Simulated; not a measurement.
BaGaGeH, a known structure type with other elements, at an estimated volume

```yaml
crystal:
  lattice:
    - [2.21123, 3.82997, 0.00000]
    - [-2.21123, 3.82997, 0.00000]
    - [0.00000, 0.00000, 5.30925]
  atoms:
    - { symbol: Ba, position: [0.00000, 0.00000, 0.00000] }
    - { symbol: Ga, position: [0.66667, 0.66667, 0.53950] }
    - { symbol: Ge, position: [0.33333, 0.33333, 0.45510] }
    - { symbol: H, position: [0.66667, 0.66667, 0.87030] }
```

Single point with r2SCAN, no spin polarisation. Cutoff 500 eV, PAW datasets, 9×9×7 Γ-centred k mesh, fermi-dirac filling (width 0.1 eV).

(1) What is the formation energy?

(2) Where is the largest force?

(3) Is the cell too large or too small?

(4) What is the character of the valence top and the conduction bottom?

(5) How is the charge shared?

(6) Metal or insulator? Give the gap.

(7) Describe some of the short contacts.

Origin: a known structure type with other elements, at an estimated volume, so it need not be a known compound.

Answers

(1) -0.60 eV an atom against the elements' usual phases (free molecules for gases, crystals otherwise, with no correction for O₂ or N₂), so it is bound against them; other compounds may still compete. Relaxing would lower it.

(2) The largest is on Ga2: 0.31 eV/Å, components (0.00, 0.00, 0.31). It makes 0° with the line to a nearest neighbour, H4 at 1.76 Å, pointing towards it.

(3) The pressure is -2.7 GPa (compression positive), so with the atoms held at these fractions the cell would first shrink. The principal stresses -3.1, -3.1, -1.8 GPa differ, so its shape would change too.

(4) Within 0.7 eV of the edges, the states project mainly on Ge p (68 %) below the gap and on Ga p (23 %), Ga s (22 %) and Ge p (17 %) above it.

(5) Bader charges in e: Ba +1.33, Ga +0.26, Ge -1.01, H -0.59. In the mean Ba gives up most and Ge takes most.

(6) The gap is 0.37 eV, indirect (the least direct gap found is 0.42 eV). A semilocal functional usually gives too small a gap.

(7) Ga–H at 1.76 Å: least valence density 0.52 e/Å³ and ELF 0.44 there. Ge–Ga at 2.59 Å: least valence density 0.36 e/Å³ and ELF 0.65 there. Ba–H at 2.64 Å: least valence density 0.08 e/Å³ and ELF 0.15 there, a closed-shell (ionic or weak) contact. These are pseudo-fields; inside the PAW spheres they differ from the all-electron ones.

Timing: the run behind this (4 atoms in its input) took 65 s of wall time on one thread (processor not recorded). The program was a development build.
